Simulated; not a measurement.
# Li2O: a single-point run

Aim: a sound single-point run of Li2O. The structure is shown as the input types it.

Method: density functional or hybrid calculation with the settings of its input, plane waves (as first typed).

## (1) The starting structure

It takes space group Fm-3m (No. 225, cubic). Conventional cell: a = 4.573 Å, b = 4.573 Å, c = 4.573 Å, α = 90.00°, β = 90.00°, γ = 90.00°. Around O (site symmetry m-3m) lie 8 Li at 1.98 Å. Around Li (site symmetry -43m) lie 4 O at 1.98 Å.

Structure file:

```
CELL_PARAMETERS angstrom
0.00000 2.28637 2.28637
2.28637 0.00000 2.28637
2.28637 2.28637 0.00000
ATOMIC_POSITIONS crystal
O 0.00000 0.00000 0.00000
Li 0.25000 0.25000 0.25000
Li 0.75000 0.75000 0.75000
```

## (2) Input and run

input.yaml

```yaml
crystal:
  lattice:
    - [0.0, 2.2863684468, 2.2863684468]
    - [2.2863684468, 0.0, 2.2863684468]
    - [2.2863684468, 2.2863684468, 0.0]
  atoms:
    - { symbol: O, position: [0.0, 0.0, 0.0] }
    - { symbol: Li, position: [0.25, 0.25, 0.25] }
    - { symbol: Li, position: [0.75, 0.75, 0.75] }
kpoints:
  mp_grid: { grid: [6, 6, 6] }
hamiltonian:
  xc: r2scan
scf:
  occupations: { method: fixed }
  n_extra_bands: 4
  mixing: { beta: -0.3 }
  max_iter: 76
output:
  forces: true
  stress: true
  eigenvalues: true
```

Launch:

```sh
$ dft run input.yaml --threads 4 --pin off --max-ram 3686MiB --backend cpu --events-out ev --progress --plain --runs-dir out
```

What happens when this is run?

Nothing was computed: the input was turned down at the start. The line that matters: «invalid value for `scf.mixing.beta`: must be finite and in (0, 1]; got -0.3»

The suspect setting: scf.mixing.beta is -0.3. The number typed is not permitted for that setting.

What to do: delete scf.mixing.beta (the default then holds).

Cost: the run behind this (3 atoms in its input) lasted 0.01 s of wall time on 4 threads of Arm Neoverse V1. The host was shared, and the program was a development build.
